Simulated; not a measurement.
AgPd: reading a single point

```
Ag Pd
1.0
     3.95242    0.00000    0.00000
    -0.03725    3.95225    0.00000
    -0.03725   -0.03760    3.95207
Ag Pd
1 1
Cartesian
  0.0000 0.0000 0.0000
  1.9390 1.9573 1.9760
```

Single point with PBE, no spin polarisation. Cutoff 420 eV, PAW datasets, 9×9×9 Γ-centred k mesh, fermi-dirac filling (width 0.1 eV).

Task: What do density and ELF say about some of the short contacts?

Result: Ag–Pd at 3.39 Å: least valence density 0.09 e/Å³ and ELF 0.10 there. Ag–Ag at 3.95 Å: least valence density 0.04 e/Å³ and ELF 0.08 there. Pd–Pd at 3.95 Å: least valence density 0.05 e/Å³ and ELF 0.09 there. These are pseudo-fields; inside the PAW spheres they differ from the all-electron ones.

Task: What does the stress say?

Result: The pressure is -12.5 GPa (compression positive), so with the atoms held at these fractions the cell would first shrink.

Task: Is there a gap?

Result: It is a metal, with about 0.91 states/eV a cell as the mean within 0.25 eV of the Fermi level, mostly Pd d (53 %) and Ag s (29 %).

Task: Give the Bader charges.

Result: Bader charges in e: Ag +0.10, Pd -0.10. In the mean Ag gives up most and Pd takes most.

Task: Is it stable against the elements?

Result: 1.16 eV an atom against the elements' usual phases (free molecules for gases, crystals otherwise, with no correction for O₂ or N₂), so at this geometry it isn't bound against them. Relaxing would lower it.

Origin: a known structure type with other elements, at an estimated volume, so it need not be a known compound.

The run behind this (2 atoms in its input) took 14 s on one thread (processor not recorded). The program was a development build.
